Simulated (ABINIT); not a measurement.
# GaF (P-1) in ABINIT: dielectric tensor with LDA

Aim: the dielectric tensor of GaF with LDA.

Program: ABINIT 10.8.3 (patched build). These are calculated values, not measurements. Logs are shortened: lines on timing, memory, paths and dates and some standing lists are left out, and cuts for length are marked. The log counts tension as positive stress, the text compression.

## 1. The cell of the first run

The typed cell holds 2 atoms: a = 3.139 Å, b = 3.185 Å, c = 3.176 Å, α = 89.09°, β = 89.57°, γ = 91.18°.

The cell was built by a generator and needn't be a form met in nature.

## 2. Dielectric tensor, LDA (cell strained at random at fixed volume)

Input file run.abi:

```
ndtset 3

pp_dirpath "./"
pseudos "Ga.upf, F.upf"

acell 3*1.0 Angstrom
rprim
     3.1384880000    -0.0326190000     0.0118750000
    -0.0326190000     3.1845690000     0.0252180000
     0.0118750000     0.0252180000     3.1754740000
ntypat 2
znucl 31 9
natom 2
typat 1 2
chkprim 0
chksymtnons 0
tolsym 1.0e-6
xred
            0.0            0.0            0.0
            1/2            1/2            1/2

ecut 40.0

ngkpt 6 6 6
nshiftk 1
shiftk 0.0 0.0 0.0

ixc 7

nband 10
occopt 1

nstep 80
diemac 6.0

prteig 0
prtebands 0
prtwf 0
prtden 0
prtpot 0

kptopt1 1
tolvrs1 1.0e-15
prtwf1 1

iscf2 -3
rfelfd2 2
rfdir2 1 1 1
getwfk2 1
kptopt2 2
nqpt2 1
qpt2 0.0 0.0 0.0
tolwfr2 1.0e-18
prtwf2 1

rfelfd3 3
rfdir3 1 1 1
getwfk3 1
getddk3 2
kptopt3 2
nqpt3 1
qpt3 0.0 0.0 0.0
tolvrs3 1.0e-8
```

Input file mrgddb.in:

```
merged_DDB
GaF
2
runo_DS1_DDB
runo_DS3_DDB
```

Input file anaddb.abi:

```
ddb_filepath "merged_DDB"
output_file "anaddb.abo"
outdata_prefix "ana"
asr 1
chneut 1
dipdip 1
dieflag 2
enunit 0
```

Potentials or basis: PseudoDojo NC SR LDA v0.4.1 standard.

Command:

```
> abinit run.abi > log 2>&1
> mrgddb < mrgddb.in > mrgddb.log 2>&1
> anaddb anaddb.abi > anaddb.log 2>&1
```

run.abo:

```text
.Version 10.8.3 of ABINIT
 DATASET    1 : space group P-1 (#  2); Bravais aP (primitive triclinic)
================================================================================
 Values of the parameters that define the memory need for DATASET  1.
     intxc =       0    ionmov =       0      iscf =       7    lmnmax =       6
     lnmax =       6     mgfft =      36  mpssoang =       3    mqgrid =    3001
     natom =       2  nloc_mem =       1    nspden =       1   nspinor =       1
    nsppol =       1      nsym =       2    n1xccc =    2501    ntypat =       2
    occopt =       1   xclevel =       1
       mpw =        2600          nfft =       46656          nkpt =         112
================================================================================
================================================================================

 DATASET    2 : space group P-1 (#  2); Bravais aP (primitive triclinic)
================================================================================
 Values of the parameters that define the memory need for DATASET  2 (RF).
     intxc =       0      iscf =      -3    lmnmax =       6     lnmax =       6
     mgfft =      36  mpssoang =       3    mqgrid =    3001     natom =       2
  nloc_mem =       1    nspden =       1   nspinor =       1    nsppol =       1
      nsym =       2    n1xccc =    2501    ntypat =       2    occopt =       1
   xclevel =       1
      nfft =       46656          nkpt =         112
================================================================================
================================================================================

 DATASET    3 : space group P-1 (#  2); Bravais aP (primitive triclinic)
================================================================================
 Values of the parameters that define the memory need for DATASET  3 (RF).
     intxc =       0      iscf =       7    lmnmax =       6     lnmax =       6
     mgfft =      36  mpssoang =       3    mqgrid =    3001     natom =       2
  nloc_mem =       1    nspden =       1   nspinor =       1    nsppol =       1
      nsym =       2    n1xccc =    2501    ntypat =       2    occopt =       1
   xclevel =       1
      nfft =       46656          nkpt =         112
================================================================================
================================================================================

--------------------------------------------------------------------------------
------------- Echo of variables that govern the present computation ------------
--------------------------------------------------------------------------------
 -outvars: echo values of preprocessed input variables --------
            acell      1.8897261259E+00  1.8897261259E+00  1.8897261259E+00 Bohr
              amu      6.97230000E+01  1.89984032E+01
          chkprim           0
      chksymtnons           0
           diemac      6.00000000E+00
             ecut      4.00000000E+01 Hartree
           getddk1          0
           getddk2          0
           getddk3          2
           getwfk1          0
           getwfk2          1
           getwfk3          1
             iscf1          7
             iscf2         -3
             iscf3          7
                       outvar_i_n : Printing only first  50 k-points.
              ixc           7
           jdtset        1    2    3
                       outvar_i_n : Printing only first  50 k-points.
           kptopt1          1
           kptopt2          2
           kptopt3          2
         kptrlatt        6    0    0      0    6    0      0    0    6
          kptrlen      3.55874732E+01
            natom           2
            nband          10
           ndtset           3
            ngfft          36      36      36
             nkpt         112
             nqpt1          0
             nqpt2          1
             nqpt3          1
            nstep          80
             nsym           2
           ntypat           2
        optdriver1          0
        optdriver2          1
        optdriver3          1
           prtden           0
        prtebands           0
[... 475 lines left out ...]
   alpha     beta       real part   imaginary part
     1        1       0.8090164284    0.0000000000
     1        2      -0.0163475284    0.0000000000
     1        3       0.0059239216   -0.0000000000
     2        1      -0.0163475284    0.0000000000
     2        2       0.7776017473   -0.0000000000
     2        3       0.0123391025   -0.0000000000
     3        1       0.0059239216   -0.0000000000
     3        2       0.0123391025   -0.0000000000
     3        3       0.7825725975   -0.0000000000

 respfn : d/dk was computed, but no 2DTE, so no DDB output.

================================================================================
== DATASET  3 ==================================================================

--- !DatasetInfo
iteration_state: {dtset: 3, }
dimensions: {natom: 2, nkpt: 112, mband: 10, nsppol: 1, nspinor: 1, nspden: 1, mpw: 2600, }
cutoff_energies: {ecut:  40.0, pawecutdg:  -1.0, }
electrons: {nelect:   2.00000000E+01, charge:   0.00000000E+00, occopt:   1.00000000E+00, tsmear:   1.00000000E-02, }
meta: {optdriver: 1, rfelfd: 3, }
...

 mkfilename : getwfk/=0, take file _WFK from output of DATASET   1.

 mkfilename : getddk/=0, take file _1WF from output of DATASET   2.

 Exchange-correlation functional for the present dataset will be:
  LDA: Perdew-Wang 92 LSD fit to Ceperley-Alder data - ixc=7
  J.P.Perdew and Y.Wang, PRB 45, 13244 (1992)

 Real(R)+Recip(G) space primitive vectors, cartesian coordinates (Bohr,Bohr^-1):
 R(1)=  5.9308828 -0.0616410  0.0224405  G(1)=  0.1686294  0.0017323 -0.0006444
 R(2)= -0.0616410  6.0179632  0.0476551  G(2)=  0.0017323  0.1661974 -0.0013263
 R(3)=  0.0224405  0.0476551  6.0007762  G(3)= -0.0006444 -0.0013263  0.1666581
 Unit cell volume ucvol=  2.1413928E+02 bohr^3
 Angles (23,13,12)=  8.90935393E+01  8.95737161E+01  9.11805543E+01 degrees
 setup1 : take into account q-point for computing boxcut.

 getcut: wavevector=  0.0000  0.0000  0.0000  ngfft=  36  36  36
         ecut(hartree)=     40.000   => boxcut(ratio)=   2.10169
--------------------------------------------------------------------------------

 ==>  initialize data related to q vector <==

 The list of irreducible perturbations for this q vector is:
    1)    idir= 1    ipert=   4
    2)    idir= 2    ipert=   4
    3)    idir= 3    ipert=   4

================================================================================
[... 168 lines left out ...]
 2DEtotal=   -0.1646009978E+03 Ha. Also 2DEtotal=   -0.447902132677E+04 eV
    (  non-var. 2DEtotal :   -1.6460099635E+02 Ha)
================================================================================

 ---- first-order wavefunction calculations are completed ----

 ==> Compute Derivative Database <==
 The violation of the charge neutrality conditions
 by the effective charges is as follows :
    atom        electric field
 displacement     direction
       1               1       -0.122774        0.000000
       1               2        0.001761        0.000000
       1               3       -0.000624        0.000000
       2               1        0.001729        0.000000
       2               2       -0.094484        0.000000
       2               3       -0.001135        0.000000
       3               1       -0.000613        0.000000
       3               2       -0.001143        0.000000
       3               3       -0.099432        0.000000

 Effective charge tensors after
 imposition of the charge neutrality (if requested by user),
 and eventual restriction to some part :
   atom    displacement
         1         1    2.036441E+00    5.788316E-02   -2.276825E-02
         1         2    6.261708E-02    2.091235E+00   -4.746294E-02
         1         3   -2.427162E-02   -4.680702E-02    2.082807E+00
         2         1   -2.036441E+00   -5.788316E-02    2.276825E-02
         2         2   -6.261708E-02   -2.091235E+00    4.746294E-02
         2         3    2.427162E-02    4.680702E-02   -2.082807E+00
 Now, the imaginary part of the dynamical matrix is zeroed

  Dielectric tensor, in cartesian coordinates,
     j1       j2             matrix element
  dir pert dir pert     real part    imaginary part

   1    4   1    4        11.3432138605        -0.0000000000
   1    4   2    4         0.0627949823        -0.0000000000
   1    4   3    4        -0.0277619499        -0.0000000000

   2    4   1    4         0.0628036320        -0.0000000000
   2    4   2    4         9.5234482120        -0.0000000000
   2    4   3    4        -0.0474185270        -0.0000000000

   3    4   1    4        -0.0277627067        -0.0000000000
   3    4   2    4        -0.0474194590        -0.0000000000
   3    4   3    4         9.8074750731        -0.0000000000

  Effective charges, in cartesian coordinates,
  (from electric field response)
   if specified in the inputs, charge neutrality has been imposed
     j1       j2             matrix element
  dir pert dir pert     real part    imaginary part

   1    1   1    4         2.0364411259         0.0000000000
   2    1   1    4         0.0626170783         0.0000000000
   3    1   1    4        -0.0242716213         0.0000000000
   1    2   1    4        -2.0364411259         0.0000000000
   2    2   1    4        -0.0626170783         0.0000000000
   3    2   1    4         0.0242716213         0.0000000000
[... 8 lines left out ...]
   1    1   3    4        -0.0227682490         0.0000000000
   2    1   3    4        -0.0474629435         0.0000000000
   3    1   3    4         2.0828066447         0.0000000000
   1    2   3    4         0.0227682490         0.0000000000
   2    2   3    4         0.0474629435         0.0000000000
   3    2   3    4        -2.0828066447         0.0000000000

== END DATASET(S) ==============================================================
================================================================================

 -outvars: echo values of variables after computation  --------
            acell      1.8897261259E+00  1.8897261259E+00  1.8897261259E+00 Bohr
           etotal1    -1.0094714638E+02
           etotal2    -4.4567729956E+01
           etotal3    -1.6460099777E+02
            fcart1    -0.0000000000E+00 -0.0000000000E+00 -0.0000000000E+00
                      -0.0000000000E+00 -0.0000000000E+00 -0.0000000000E+00
            fcart3     0.0000000000E+00  0.0000000000E+00  0.0000000000E+00
                       0.0000000000E+00  0.0000000000E+00  0.0000000000E+00
            rprim      3.1384880000E+00 -3.2619000000E-02  1.1875000000E-02
                      -3.2619000000E-02  3.1845690000E+00  2.5218000000E-02
                       1.1875000000E-02  2.5218000000E-02  3.1754740000E+00
           strten1     2.0680591346E-04  2.2456861544E-04  2.2104954895E-04
                      -4.1484490317E-06 -1.9427808264E-06  5.6358814157E-06
           strten3     0.0000000000E+00  0.0000000000E+00  0.0000000000E+00
                       0.0000000000E+00  0.0000000000E+00  0.0000000000E+00
           xangst      0.0000000000E+00  0.0000000000E+00  0.0000000000E+00
                       1.5588720000E+00  1.5885840000E+00  1.6062835000E+00
             xred      0.0000000000E+00  0.0000000000E+00  0.0000000000E+00
                       5.0000000000E-01  5.0000000000E-01  5.0000000000E-01
 Calculation completed.
```

Run time: 11 min. Hardware: 1 thread of AMD EPYC 9R45 (Zen 5), shared host; peak memory 0.2 GiB.

Results:

```
Free energy                             : -2746.9118 eV
Pressure                                : -6.4 GPa
Electronic dielectric tensor (diagonal) : 11.34, 9.52, 9.81
Born charges (mean of the diagonal)     : Ga +2.07; F -2.07 e
```

Electronic dielectric tensor:
```
11.34  0.06 -0.03
 0.06  9.52 -0.05
-0.03 -0.05  9.81
```

Born effective charge tensors (e):
atom 1, Ga
```
 2.04  0.06 -0.02
 0.06  2.09 -0.05
-0.02 -0.05  2.08
```
atom 2, F
```
-2.04 -0.06  0.02
-0.06 -2.09  0.05
 0.02  0.05 -2.08
```

Caveat: the k mesh is coarse for a field response (the Born charges miss neutrality), so dielectric values overshoot; the cell is more than 3 GPa from zero pressure, which shifts response properties.
